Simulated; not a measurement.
Relaxed sheet of EuClF:

```
Eu F Cl
1.0
     3.88205    0.00000    0.00000
    -1.94102    3.36195    0.00000
     0.00000    0.00000   32.00000
Eu F Cl
1 1 1
Cartesian
  0.0000 0.0000 16.2228
  0.0000 2.2413 17.3477
  0.0000 2.2413 14.4296
```

Theory: DFT PBE+U+D3(BJ), scalar-relativistic, plane waves, PAW. Cutoff 420 eV; k points 9×9×1 on the computed 3-atom cell (Γ-centred); Gaussian smearing, width 0.02 eV; U_eff Eu 6.00 eV on the f shells (Löwdin-orthogonalised atomic orbitals); collinear spin with starting moments 7.4 0.0 0.0 μB. The sheet is isolated along c (Coulomb cut-off).

Atoms relax at each strain; gaps are the least on the k mesh and, where one was run, the band path; stress is positive in compression. Unstrained, the thickness is 2.918 Å; its gap was read on the k mesh alone and doesn't compare with the rows, so it is left out.

Under biaxial strain:

```csv
strain (%),ΔE (meV/cell),σxx (N/m),σyy (N/m),gap,thickness (Å)
-4,73.2,2.41,2.41,3.13 eV,2.998
-2,17.8,1.12,1.12,3.22 eV,2.956
+2,?,?,?,?,?
+4,63.0,-1.79,-1.79,3.29 eV,2.860
+7,182.5,-2.79,-2.79,3.34 eV,2.828
```

Task: Fill in the missing row.

Result: ΔE (meV/cell): 16.3, σxx (N/m): -0.96, σyy (N/m): -0.96, gap: 3.26 eV, thickness (Å): 2.886.

The state reached may not be the lowest one. Spin-orbit coupling is left out, which matters for the bands of heavy elements. The sheet is a generated trial structure of the 1H type, which may not exist.

The stresses at ±2 % give slopes of 52 (xx) and 52 N/m (yy), which are C11 + C12 and C22 + C12 of the sheet. The energy agrees: (ΔE₊ + ΔE₋)/(ε²·A) with A = 13.05 Å² is 105 N/m, against their sum of 104 N/m.

Wall times with 3 atoms in the input, where recorded: PBE+U+D3(BJ) cell relaxation, 29 s; PBE+U+D3(BJ) relaxation (5 runs), 28 to 47 s each. They ran on 4 threads of Intel Xeon Platinum 8581C (Emerald Rapids). Launch command: `dft run input.yaml --threads 4 --pin off --max-ram 10240MiB --backend cpu --events-out ev --progress --plain --runs-dir out`. The times give a sense of scale, and aren't a controlled comparison. The hosts were shared, so the times are rough. The program was a development build.
